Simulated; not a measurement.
# GaAu, relaxation

Input:

```yaml
crystal:
  lattice:
    - [0.0, 2.750981, 2.750981]
    - [2.750981, 0.0, 2.750981]
    - [2.750981, 2.750981, 0.0]
  atoms:
    - { symbol: Au, position: [0.0, 0.0, 0.0] }
    - { symbol: Ga, position: [0.25, 0.25, 0.25] }
  symmetry: { tolerance: 0.0003 }
kpoints:
  mp_grid: { grid: [11, 11, 11], shift: [0, 0, 0] }
magnetization:
  spin_polarized: false
scf:
  occupations: { method: fermi_dirac }
  lower_state_search: "off"
hamiltonian:
  pseudopotentials: { kind: paw }
  xc: pbe
basis:
  ecutwfc: 420
  fft_grid_basis: typed
relax:
  max_steps: 60
  cell: { p_target: 20.0 }
  f_tol: 0.03
output:
  forces: true
  stress: true
  eigenvalues: true
  bader: true
  populations: true
  elf: true
  write_potential: true
  volumetric_format: npy
  dos:
    e_range: [-12, 8]
    de: 0.05
    projected: { site_lists: { Au: [Au], Ga: [Ga] } }
  write_density: true
checkpoint:
  read: saved_state
```

Launch command:

```bash
dft run input.yaml --threads 2 --pin off --max-ram 2560MiB --backend cpu --events-out ev --progress --plain --runs-dir out
```

Origin of the cell: a known structure type with other elements, at an estimated volume, so it need not be a known compound.

The smearing width isn't typed, so it takes its default of 0.1 eV.

The saved state is a converged single point of the same cell.

Output (shortened):

```
Pseudopotentials: kind: paw
Pseudopotential: Au, paw, valence charge 19, recommended cutoff 420 eV (normal), Au.paw
Pseudopotential: Ga, paw, valence charge 13, recommended cutoff 420 eV (normal), Ga.paw
Functional definition: PBE
  exchange = pbe_x(kappa = kappa, mu = beta*pi^2/3)
  correlation = pbe_c(beta = beta)
Crystal: 2 atoms, lattice volume = 41.638 Å³
Basis set: ecut = 420 eV, 869 PW (Γ), exchange–correlation on 54×54×54 points (8 copies of the dense FFT grid, shifted against one another)
Bands: 20, of which v1, the nominal top of the filled ones, is band 16 counted from 1 (15 counted from 0)
Symmetry: 24 space group operations
Space group: F-43m (ITA 216), of the structure as read, at distance tolerance 1.0e-3 Å
[… 6 lines left out …]
Initial density: read from a saved state, or passed on in memory by an earlier SCF of this step, an earlier step, the calling program or the single point that the run made first
Functional: x = pbe(κ = 0.804, μ = 0.219515), c = pbe(β = 0.066725)
SCF iter   1: F=—  HF=-16931.947969 eV  Δρ=8.52e-4  dr2=3.15e-4
SCF iter   2: F=—  HF=-16931.948080 eV  Δρ=4.12e-4  dr2=5.87e-5
SCF iter   3: F=—  HF=-16931.948134 eV  Δρ=1.55e-4  dr2=1.12e-5
SCF iter   4: F=—  HF=-16931.948142 eV  Δρ=8.51e-5  dr2=2.83e-6
SCF iter   5: F=—  HF=-16931.948141 eV  Δρ=3.73e-5  dr2=8.67e-7
SCF iter   6: F=-16931.948142 eV  HF=-16931.948142 eV  Δρ=1.43e-5  dr2=7.70e-8
relax step   1: F+E_penalty+E_count = -16931.948142 eV  Δ(F+E_penalty+E_count) = +0.000e0 eV  max|allowed force component| = 1.122e-16 eV/Å  Δτ_max = 0.0000 Å  P = +18.113 GPa  Ω = 41.638 Å³ […]
relax step   2: F+E_penalty+E_count = -16931.862921 eV  Δ(F+E_penalty+E_count) = +8.522e-2 eV  max|allowed force component| = 1.651e-16 eV/Å  Δτ_max = 0.0000 Å  P = +20.575 GPa  Ω = 40.929 Å³ […]
relax step   3: F+E_penalty+E_count = -16931.883525 eV  Δ(F+E_penalty+E_count) = -2.060e-2 eV  max|allowed force component| = 1.460e-16 eV/Å  Δτ_max = 0.0000 Å  P = +19.988 GPa  Ω = 41.093 Å³ […]
relax step   4: F+E_penalty+E_count = -16931.883303 eV  Δ(F+E_penalty+E_count) = +2.225e-4 eV  max|allowed force component| = 1.553e-16 eV/Å  Δτ_max = 0.0000 Å  P = +19.988 GPa  Ω = 41.093 Å³  stress off target by 1.18e-2 GPa […]
SCF 4 converged in 7 iterations: F = -16931.883303 eV  dr2 = 4.43e-12
basis re-selected at this cell: Δ(F+E_penalty+E_count) = +2.225e-4 eV, ΔP = +0.001 GPa vs the last step (what re-selecting the basis moved, of the pressure what is left beyond the Pulay corre […]
SCF converged after 7 iterations
Free energy (F): -16931.883303 eV
Harris-Foulkes:  -16931.883303 eV  (|F-HF|=0.00e0)
Internal energy: -16931.865207 eV  (E = F + TS)
E sigma→0 (E₀):  -16931.874255 eV
Entropy (-TS):   -0.018096 eV (-9.048 meV/atom)
Fermi energy:    12.628639 eV
--- Per-component energies (eV) ---
  E_band       = -381.506419
  E_kinetic    = 724.817573
  E_local      = -4392.567988  (includes V_loc(G=0)·N_el)
  E_nonlocal   = 494.303752
  E_hartree    = 1947.882598
  E_xc         = -299.887136
  E_vxc        = -336.704607  (∫ρ·V_xc dr)
  E_paw        = -11691.865325  (= ΣΔE_a)
  E_vpaw       = -767.121568  (= ΣTr[D̂ρ^β])
  E_aug_tail   = 0.001266  (compensation charges beyond the density's cutoff)
  E_ewald      = -3714.549947
  E_smearing   = -0.018096  (= −TS)
  Σ components = -16931.883303   (vs F -16931.883303, Δ=0.00e0)
--- Forces (eV/Å), atoms counted from 1 ---
  atom   1  Au    -0.000000     0.000000     0.000000
  atom   2  Ga    -0.000000     0.000000     0.000000
  max |Σ_I F_I| component: 3.56e-16 eV/Å
--- Stress (GPa, compression-positive) ---
       19.988233       0.000000       0.000000
        0.000000      19.988233      -0.000000
        0.000000       0.000000      19.988233
  P = ⅓ Tr σ = 19.9882 GPa (199.882 kbar)
--- Relaxed structure (3 steps of the walk, 3 accepted, 1 SCFs on fresh bases) ---
  F+E_penalty+E_count = -16931.883303 eV   max|allowed force component| = 1.553e-16 eV/Å   (the final SCF, on the basis selected at the relaxed cell)
  cell:  # Å, volume = 41.0927 Å³
    - [0.0, 2.738913, 2.738913]
    - [2.738913, 0.0, 2.738913]
    - [2.738913, 2.738913, 0.0]
  atoms:
    - { symbol: Au, position: [0.0, 0.0, 0.0] }
    - { symbol: Ga, position: [0.25, 0.25, 0.25] }
--- Löwdin populations: 2 sites ---
  site symbol       q [e]
     0     Au     18.3704
     1     Ga     13.4974
  spilling = 0.004131 (of n_electrons = 32.000000)
--- Bader charges: 2 sites ---
  site symbol  charge [e]  shift [e]
     0     Au     -0.7359     0.0038
     1     Ga      0.7359     0.0038
  estimated error of the sums over rays = 5.7e-4 e
```

Before:

Space group F-43m (No. 216); the run's cell has a = 3.890 Å, b = 3.890 Å, c = 3.890 Å, α = 60.00°, β = 60.00°, γ = 60.00°. Shortest distances: Au–Ga 2.38 Å.

The relaxed structure.

Space group F-43m (No. 216); the run's cell has a = 3.873 Å, b = 3.873 Å, c = 3.873 Å, α = 60.00°, β = 60.00°, γ = 60.00°. Shortest distances: Au–Ga 2.37 Å.

```
Enthalpy lowered by     : 1.6 meV/atom
Volume change           : -1.31 %
Final pressure          : 19.99 GPa
Relaxation steps listed : 4
Gap on the mesh         : none (metal)
```

Caveats: no spin-orbit coupling, though heavy elements are present; the relaxation held the start's symmetry, so the end may be a saddle point.

The run took 16 s of wall time on 2 CPU thread(s) of a shared host, from a saved density.
